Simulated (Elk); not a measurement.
# A metal with nuclear charge 45.72 (Rh–Pd)

Fractional nuclear charges stand for the mean of neighbouring elements (the virtual-crystal approximation); no such atom exists.

Elk 11.2.3 (with local patches), all-electron APW+lo, PBE, scalar-relativistic bands, R·Kmax = 7.5, lmax = 8, energies extrapolated to zero smearing, Fermi–Dirac smearing of 0.054 eV, spheres of 2.42 bohr, meshes bcc 17×17×17, fcc 17×17×17, hcp 16×16×9; all structures at 15.00 Å³/atom, hcp at c/a = 1.62. For eight real non-magnetic metals such differences agreed with a second LAPW code within 2 meV/atom on the same meshes, but the meshes themselves leave up to 10 meV/atom. N(EF) comes from the interpolated density of states. The volume was set, not relaxed.

```tsv
structure	E − E(bcc, no spin) (meV/atom)	N(EF), interpolated DOS (states/eV/atom)
bcc	0.0	?
fcc	-83.7	2.14
hcp	?	2.39
```

(1) What belongs in the row "bcc", column "N(EF), interpolated DOS (states/eV/atom)"?

(2) What belongs in the row "hcp", column "E − E(bcc, no spin) (meV/atom)"?

Results:

(1) 1.48.

(2) -43.7.

Timing: 3 timed runs behind this needed 15 to 35 s of wall time each, on one thread of Arm Neoverse V2. Launch command: `OMP_NUM_THREADS=1 elk`. The hosts were shared with other jobs, which can slow a run.
